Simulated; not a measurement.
**Structure search: one Zn4SeO3 candidate**

Computed with an electronic-structure code, DFT PBE, scalar-relativistic, plane waves, PAW. Cutoff 420 eV, Gaussian smearing, Γ-centred meshes. Cell and atoms relax first on a coarse mesh, the cell is then made exact in the group found at 0.06 to 0.08 Å, and last on a converged mesh; the steps can't lower the symmetry of their start. No spin polarisation.

The cell of Zn4SeO3 is invented: species swapped into a database cell of InGa3N4 (P3m1, No. 156), with Se on the In sites, O on the Ga sites and Zn on the N sites. The dimensions are guesses.

```
Zn Se O
1.0
     3.22986    0.00000    0.00000
    -1.61493    2.79714    0.00000
     0.00000    0.00000   10.57711
Zn Se O
4 1 3
Direct
  0.66667 0.33333 0.07996
  0.66667 0.33333 0.55597
  0.00000 0.00000 0.31644
  0.00000 0.00000 0.79518
  0.00000 0.00000 0.99853
  0.66667 0.33333 0.25949
  0.66667 0.33333 0.73801
  0.00000 0.00000 0.49822
```

Energies over the elements count from the elements' standard structures at the same level (O₂ as a molecule), with no fitted energy shifts.

Problem. What does it relax into?

Solution. The symmetry stays P3m1 (No. 156). The volume per atom grows by 23.2 %, from 11.9 to 14.7 Å³. The shortest distance goes from 1.90 Å (Zn–O) to 1.97 Å (Zn–O). Conventional cell: a = 3.456 Å, c = 11.380 Å. Zn on its first site is surrounded by 1 O at 1.97 Å and 3 Se at 2.37 Å; Zn on its second site has 4 O at 2.02–2.06 Å; Zn on its third site is surrounded by 4 O at 2.00–2.07 Å; Se is surrounded by 3 Zn at 2.37 Å and 1 Zn at 2.53 Å; O on its first site has 4 Zn at 1.97–2.07 Å; 3 more sites not described.

Space group P3m1 (No. 156). a = 3.456 Å, b = 3.456 Å, c = 11.380 Å, α = 90.00°, β = 90.00°, γ = 120.00°
```csv
atom,site,symmetry,x,y,z
Zn,1c,3m.,0.6667,0.3333,0.1042
Zn,1c,3m.,0.6667,0.3333,0.5475
Zn,1a,3m.,0.0000,0.0000,0.3262
Zn,1a,3m.,0.0000,0.0000,0.7693
Se,1a,3m.,0.0000,0.0000,0.9913
O,1c,3m.,0.6667,0.3333,0.2769
O,1c,3m.,0.6667,0.3333,0.7246
O,1a,3m.,0.0000,0.0000,0.5017
```

Problem. How does it come out in energy, and is it a metal?

Solution. The energy over the elements is −1.09 eV/atom and the gap on the 12×12×4 mesh of the 8-atom cell is 0 eV (a metal).

The last run used Gaussian smearing of 0.10 eV. The zero gap may come from the functional, which often closes small gaps. The reference form of Se is held partly by dispersion forces, which this level lacks. A structure relaxed within its symmetry needn't be a true minimum. Another cell of the same search, in P6_3mc, lies 62 meV/atom lower, so this cell isn't the stable form at this level.

Wall time of the runs, where recorded: PBE single point (2 runs, 8 atoms), 44 to 45 s each; PBE cell relaxation (3 runs, 8 to 16 atoms), 37 s to 6.2 min each. They ran on one thread of Intel Xeon at 2.5 GHz (Skylake/Cascade Lake). Launch command: `dft run input.yaml --threads 1 --pin off --max-ram 2560MiB --backend cpu --events-out ev --progress --plain --runs-dir out`. The times give a sense of scale, and aren't a controlled comparison. The hosts were shared, so the times are rough. The program was a development build.
